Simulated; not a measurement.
Steps from a short run of molecular dynamics on a 2×2×2 supercell (24 atoms) of Cu2Se (antifluorite), relaxed with r2SCAN; forces from PBEsol, 2×2×2 mesh, Fermi-Dirac smearing of 0.026 eV, a Nosé-Hoover thermostat at fixed volume, set at 300 K. Spin polarisation is off, nuclei are classical, and the run is far too short for thermal averages. The structure comes from a prototype and may be hypothetical.

Cell vectors in Å:
```
0.0000 5.7750 5.7750
5.7750 0.0000 5.7750
5.7750 5.7750 0.0000
```

Problem. At 8 fs the positions in Å are
```
Se   0.042  -0.002  -0.001
Cu   1.444   1.452   1.448
Cu   4.333   4.327   4.345
Se   2.868   2.888  -0.024
Cu   4.335   4.332   1.436
Cu   7.217   7.217   4.333
Se   2.877  -0.026   2.885
Cu   4.329   1.435   4.337
Cu   7.242   4.317   7.218
Se   5.807   2.880   2.885
Cu   7.221   4.330   4.312
Cu  10.098   7.241   7.235
Se   0.025   2.878   2.899
Cu   1.426   4.338   4.343
Cu   4.327   7.225   7.221
Se   2.869   5.779   2.870
Cu   4.311   7.228   4.351
Cu   7.223  10.093   7.196
Se   2.880   2.897   5.778
Cu   4.329   4.319   7.254
Cu   7.225   7.226  10.084
Se   5.746   5.775   5.789
Cu   7.201   7.231   7.219
Cu  10.121  10.129  10.091
```
What are the forces, and how far does the free energy (smearing included) lie above that of step 0, with the atoms on their sites?

Solution. 1.0 meV an atom; forces in eV/Å:
```
Se  -0.178   0.070   0.053
Cu   0.032   0.031   0.007
Cu   0.004   0.003  -0.068
Se   0.122   0.048   0.094
Cu  -0.011  -0.010   0.012
Cu   0.031  -0.056   0.055
Se   0.068   0.150   0.072
Cu  -0.032   0.006  -0.015
Cu  -0.033   0.024  -0.012
Se  -0.337   0.072   0.011
Cu  -0.054   0.074   0.078
Cu  -0.002  -0.014  -0.020
Se  -0.085  -0.055  -0.029
Cu   0.032   0.003  -0.028
Cu  -0.024   0.059   0.022
Se   0.193  -0.075  -0.061
Cu   0.042  -0.037  -0.041
Cu  -0.045   0.015   0.033
Se   0.194  -0.149  -0.106
Cu   0.034  -0.031  -0.019
Cu  -0.002  -0.037   0.031
Se   0.007  -0.051  -0.055
Cu   0.035  -0.049  -0.056
Cu   0.010   0.009   0.042
```

Problem. At 16 fs the positions in Å are
```
Se   0.082  -0.004  -0.002
Cu   1.444   1.461   1.453
Cu   4.335   4.323   4.357
Se   2.850   2.889  -0.047
Cu   4.340   4.332   1.428
Cu   7.215   7.216   4.336
Se   2.866  -0.051   2.884
Cu   4.327   1.426   4.343
Cu   7.265   4.302   7.218
Se   5.836   2.873   2.883
Cu   7.222   4.329   4.294
Cu  10.091   7.263   7.251
Se   0.050   2.868   2.910
Cu   1.408   4.344   4.354
Cu   4.322   7.231   7.224
Se   2.852   5.782   2.851
Cu   4.292   7.237   4.370
Cu   7.227  10.080   7.174
Se   2.874   2.906   5.780
Cu   4.327   4.307   7.289
Cu   7.232   7.233  10.062
Se   5.717   5.774   5.803
Cu   7.183   7.243   7.218
Cu  10.137  10.152  10.076
```
What are the forces, and how far does the free energy (smearing included) lie above that of step 0, with the atoms on their sites?

Solution. 3.8 meV an atom; forces in eV/Å:
```
Se  -0.385   0.153   0.103
Cu   0.071   0.056   0.007
Cu   0.007   0.007  -0.125
Se   0.232   0.101   0.194
Cu  -0.016  -0.015   0.018
Cu   0.059  -0.110   0.116
Se   0.125   0.308   0.113
Cu  -0.052   0.012  -0.025
Cu  -0.070   0.039  -0.018
Se  -0.670   0.149   0.019
Cu  -0.111   0.135   0.155
Cu  -0.013  -0.012  -0.023
Se  -0.168  -0.089  -0.059
Cu   0.082  -0.012  -0.081
Cu  -0.049   0.114   0.046
Se   0.364  -0.145  -0.106
Cu   0.085  -0.077  -0.083
Cu  -0.088   0.027   0.085
Se   0.376  -0.305  -0.213
Cu   0.068  -0.065  -0.046
Cu   0.004  -0.087   0.066
Se   0.044  -0.095  -0.103
Cu   0.080  -0.106  -0.126
Cu   0.026   0.016   0.086
```

Problem. At 20 fs the positions in Å are
```
Se   0.101  -0.005  -0.002
Cu   1.444   1.465   1.456
Cu   4.336   4.321   4.363
Se   2.841   2.890  -0.058
Cu   4.342   4.332   1.424
Cu   7.214   7.214   4.337
Se   2.862  -0.063   2.884
Cu   4.325   1.421   4.345
Cu   7.277   4.295   7.218
Se   5.849   2.870   2.882
Cu   7.222   4.329   4.285
Cu  10.087   7.274   7.259
Se   0.062   2.863   2.915
Cu   1.399   4.348   4.359
Cu   4.320   7.235   7.226
Se   2.844   5.783   2.842
Cu   4.282   7.241   4.379
Cu   7.229  10.074   7.163
Se   2.871   2.909   5.780
Cu   4.326   4.300   7.307
Cu   7.235   7.237  10.052
Se   5.702   5.773   5.810
Cu   7.175   7.249   7.217
Cu  10.144  10.164  10.069
```
What are the forces, and how far does the free energy (smearing included) lie above that of step 0, with the atoms on their sites?

Solution. 5.8 meV an atom; forces in eV/Å:
```
Se  -0.492   0.200   0.126
Cu   0.093   0.067   0.004
Cu   0.007   0.009  -0.149
Se   0.281   0.127   0.244
Cu  -0.017  -0.016   0.018
Cu   0.072  -0.138   0.149
Se   0.149   0.386   0.122
Cu  -0.059   0.014  -0.030
Cu  -0.089   0.044  -0.019
Se  -0.823   0.188   0.022
Cu  -0.141   0.160   0.192
Cu  -0.020  -0.010  -0.020
Se  -0.211  -0.098  -0.073
Cu   0.114  -0.026  -0.115
Cu  -0.061   0.139   0.058
Se   0.439  -0.175  -0.123
Cu   0.108  -0.099  -0.105
Cu  -0.108   0.031   0.116
Se   0.457  -0.378  -0.262
Cu   0.084  -0.081  -0.062
Cu   0.009  -0.115   0.085
Se   0.070  -0.113  -0.122
Cu   0.103  -0.135  -0.165
Cu   0.035   0.018   0.110
```

Problem. At 32 fs the positions in Å are
```
Se   0.153  -0.004  -0.001
Cu   1.447   1.480   1.463
Cu   4.339   4.315   4.379
Se   2.819   2.894  -0.089
Cu   4.347   4.332   1.413
Cu   7.213   7.208   4.345
Se   2.849  -0.093   2.884
Cu   4.320   1.408   4.353
Cu   7.309   4.275   7.216
Se   5.877   2.864   2.879
Cu   7.221   4.331   4.262
Cu  10.075   7.306   7.283
Se   0.095   2.846   2.931
Cu   1.376   4.357   4.373
Cu   4.311   7.248   7.232
Se   2.827   5.785   2.812
Cu   4.255   7.252   4.406
Cu   7.233  10.055   7.132
Se   2.871   2.915   5.778
Cu   4.326   4.280   7.358
Cu   7.246   7.244  10.021
Se   5.660   5.770   5.828
Cu   7.151   7.264   7.212
Cu  10.168  10.199  10.050
```
What are the forces, and how far does the free energy (smearing included) lie above that of step 0, with the atoms on their sites?

Solution. 12.3 meV an atom; forces in eV/Å:
```
Se  -0.785   0.352   0.190
Cu   0.168   0.087  -0.019
Cu   0.007   0.015  -0.213
Se   0.388   0.193   0.364
Cu  -0.013  -0.017   0.012
Cu   0.107  -0.217   0.247
Se   0.203   0.589   0.109
Cu  -0.069   0.018  -0.043
Cu  -0.149   0.044  -0.013
Se  -1.189   0.292   0.024
Cu  -0.232   0.214   0.293
Cu  -0.038  -0.001  -0.001
Se  -0.337  -0.091  -0.099
Cu   0.218  -0.085  -0.234
Cu  -0.092   0.198   0.086
Se   0.603  -0.228  -0.139
Cu   0.177  -0.167  -0.169
Cu  -0.150   0.025   0.217
Se   0.635  -0.548  -0.376
Cu   0.125  -0.124  -0.120
Cu   0.033  -0.203   0.133
Se   0.152  -0.148  -0.156
Cu   0.170  -0.216  -0.273
Cu   0.068   0.018   0.181
```

The PBEsol dynamics run behind this (24 atoms in its input) was stopped at its time limit after 7.6 min of wall time on 4 threads of Intel Xeon at 2.5 GHz (Skylake/Cascade Lake), with a peak memory of 2.7 GiB. Launch command: `dft run input.yaml --threads 4 --pin off --max-ram 3686MiB --backend cpu --events-out ev --progress --plain --runs-dir out`. The host was shared, so the time is rough. The program was a development build.
